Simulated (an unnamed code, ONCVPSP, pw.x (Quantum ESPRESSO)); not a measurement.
## Equation-of-state test of one ONCV potential (W)

ONCVPSP 4.0.1.1 (patched build) input, shortened (lines: element, Z, core and valence counts, functional; n l f; lmax; l rc ep ncon nbas qcut; lloc lpopt rc5 dvloc0; l nproj debl; icmod fcfact rcfact), PBE, scalar-relativistic:

```
  W 74.00   10    4        4      upf
    1    0    2.00
    2    0    2.00
    2    1    6.00
    3    0    2.00
    3    1    6.00
    3    2   10.00
    4    0    2.00
    4    1    6.00
    4    2   10.00
    4    3   14.00
    5    0    2.00
    5    1    6.00
    5    2    4.00
    6    0    2.00
    2
    0    1.45    0.00    4    9    7.60
    1    2.76    0.00    4    8    6.90
    2    2.50    0.00    4    8    7.40
    4    3    1.30    3.00
    0    2    1.90
    1    2    3.00
    2    2    3.90
    0    0.00    0.00
```

In the p channel the program set the typed energies aside and used -1.588, 0.050 Ha.

Crystal test: sc W in pw.x 7.5, no spin, 12³ k-points, Fermi–Dirac smearing 0.01 Ry, cutoffs 65/260 Ry. The lattice is a test structure that the element need not adopt, and mesh and smearing are coarse.

pw.x input:

```
&control
  calculation='scf', prefix='x', pseudo_dir='./', outdir='./tmp', tstress=.true., disk_io='none'
/
&system
  ibrav=0, nat=1, ntyp=1, ecutwfc=65, ecutrho=260, nbnd=15,
  occupations='smearing', smearing='fd', degauss=0.01
/
&electrons
  conv_thr=1e-09, mixing_beta=0.4, electron_maxstep=70
/
ATOMIC_SPECIES
W 1.0 W.UPF
CELL_PARAMETERS angstrom
  2.64664343 0.00000000 0.00000000
  0.00000000 2.64664343 0.00000000
  0.00000000 0.00000000 2.64664343
ATOMIC_POSITIONS crystal
W 0.0000 0.0000 0.0000
K_POINTS automatic
12 12 12 0 0 0
```

```bash
pw.x < W.scf.in > W.scf.out
```

How does the run end?

It converges; the pressure is -4.09 GPa against -2.09 GPa from all-electron LAPW. The largest radius (2.76 bohr) exceeds half the bond length (2.50 bohr), so the spheres overlap, which is one possible source of error among others. The log shows:

```
     charge density cutoff     =     260.0000  Ry
     scf convergence threshold =      1.0E-09
     Exchange-correlation= PBE
     number of k points=    84  Fermi-Dirac smearing, width (Ry)=  0.0100
     iteration #  1     ecut=    65.00 Ry     beta= 0.40
     total energy              =    -136.96059282 Ry
     estimated scf accuracy    <       0.02238871 Ry
     iteration #  2     ecut=    65.00 Ry     beta= 0.40
     total energy              =    -136.96117295 Ry
     estimated scf accuracy    <       0.00482455 Ry
     iteration #  3     ecut=    65.00 Ry     beta= 0.40
     total energy              =    -136.96145456 Ry
     estimated scf accuracy    <       0.00046988 Ry
     iteration #  4     ecut=    65.00 Ry     beta= 0.40
     total energy              =    -136.96147057 Ry
     estimated scf accuracy    <       0.00000228 Ry
     iteration #  5     ecut=    65.00 Ry     beta= 0.40
     total energy              =    -136.96147095 Ry
     estimated scf accuracy    <       0.00000032 Ry
     iteration #  6     ecut=    65.00 Ry     beta= 0.40
     total energy              =    -136.96147099 Ry
     estimated scf accuracy    <       0.00000004 Ry
     iteration #  7     ecut=    65.00 Ry     beta= 0.40
     total energy              =    -136.96147099 Ry
     estimated scf accuracy    <          5.7E-09 Ry
     iteration #  8     ecut=    65.00 Ry     beta= 0.40
     the Fermi energy is    18.6058 ev
!    total energy              =    -136.96147099 Ry
     estimated scf accuracy    <          5.2E-12 Ry
     smearing contrib. (-TS)   =      -0.00276226 Ry
     The total energy is F=E-TS. E is the sum of the following terms:
     one-electron contribution =     -31.04743978 Ry
     hartree contribution      =      20.55753034 Ry
     xc contribution           =     -15.27856590 Ry
     ewald contribution        =    -111.19023339 Ry
     convergence has been achieved in   8 iterations
          total   stress  (Ry/bohr**3)                   (kbar)     P=      -40.86
     Message from routine punch:
     Nothing written, as per user request (disk_io='none')
```

One of the runs behind this, made with ONCVPSP, took 7.1 s of wall time on one thread of Arm Neoverse N1. Command: `oncvpsp.x < W.dat > W.out`. The host was shared with other jobs, which can slow a run.
